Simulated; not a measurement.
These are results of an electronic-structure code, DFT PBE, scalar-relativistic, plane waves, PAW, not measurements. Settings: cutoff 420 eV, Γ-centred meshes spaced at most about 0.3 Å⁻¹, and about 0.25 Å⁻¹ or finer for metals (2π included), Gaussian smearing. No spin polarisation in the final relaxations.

Temperature and zero-point effects are left out.

Two forms of SnPb₃S₄ were relaxed alike.

A.

```yaml
crystal:
  lattice:
    - [4.22328, 0.00000, 0.00000]
    - [0.00000, 4.22328, 0.00000]
    - [0.00000, 0.00000, 11.94516]
  atoms:
    - { symbol: Sn, position: [0.00000, 0.00000, 0.00000] }
    - { symbol: Pb, position: [0.50000, 0.50000, 0.24829] }
    - { symbol: Pb, position: [0.00000, 0.00000, 0.50000] }
    - { symbol: Pb, position: [0.50000, 0.50000, 0.75171] }
    - { symbol: S, position: [0.00000, 0.00000, 0.75441] }
    - { symbol: S, position: [0.50000, 0.50000, 0.00000] }
    - { symbol: S, position: [0.00000, 0.00000, 0.24559] }
    - { symbol: S, position: [0.50000, 0.50000, 0.50000] }
```

B.

```yaml
crystal:
  lattice:
    - [4.22224, -5.97146, 0.00000]
    - [4.22224, 5.97146, 0.00000]
    - [0.00000, 0.00000, 4.22276]
  atoms:
    - { symbol: Sn, position: [0.50000, 0.50000, 0.50000] }
    - { symbol: Pb, position: [0.00000, 0.50000, 0.00000] }
    - { symbol: Pb, position: [0.50000, 0.00000, 0.00000] }
    - { symbol: Pb, position: [0.00000, 0.00000, 0.50000] }
    - { symbol: S, position: [0.25534, 0.25534, 0.00000] }
    - { symbol: S, position: [0.74466, 0.74466, 0.00000] }
    - { symbol: S, position: [0.25272, 0.74728, 0.50000] }
    - { symbol: S, position: [0.74728, 0.25272, 0.50000] }
```

Question: Which arrangement of the elements on these sites is preferred, and by what margin?

Answer: They are level within the accuracy (under 1 meV/atom apart). The two share one framework of sites and differ in which element sits where. A has Sn and Pb ordered on rock salt sites, space group P4/mmm (No. 123), 26.6 Å³/atom and no gap on its mesh; B has Sn and Pb ordered on rock salt sites, space group Cmmm (No. 65), 26.6 Å³/atom and a gap of 0.04 eV. Counting S atoms around Pb and Sn (those within 1.25 times the shortest such distance or 1.15 times the sum of covalent radii, 1.27 where that leaves under three; the shortest distance is added where it exceeds 1.18 times the sum of covalent radii), A has Sn 6 from 2.9 Å, Pb 6 from 3.0 Å and B has Sn 6 from 3.0 Å, Pb 6 from 3.0 Å. In A, Sn has 6 S at 2.93–2.99 Å; Pb on a site of symmetry 4mm has 6 S at 2.97–3.01 Å; S on a site of symmetry 4mm is surrounded by 1 Sn at 2.93 Å and 5 Pb at 2.99–3.04 Å; 3 more sites not described. In B, Sn is surrounded by 6 S at 2.95 Å; around Pb on a site of symmetry 2/m lie 6 S at 2.99 Å; around S on a site of symmetry 2mm lie 2 Sn at 2.95 Å and 4 Pb at 2.99–3.02 Å; 2 more sites not described. Both come from invented guesses. A third cell relaxed alike, in Cm, lies 5 meV/atom below the lower of the two.

Spin–orbit coupling, which can matter for Pb, is left out. The zero gap of P4/mmm may come from the functional, which often closes small gaps. Cells relaxed within their symmetry can be saddle points.

Run times: 3 of the runs behind this (PBE cell relaxation; inputs of 8 atoms) took 22 s to 4.1 min of wall time each, on one thread of AMD EPYC 9R45 (Zen 5). Launch command: `dft run input.yaml --threads 1 --pin off --max-ram 2560MiB --backend cpu --events-out ev --progress --plain --runs-dir out`. The hosts were shared, so the times are rough. The program was a development build.
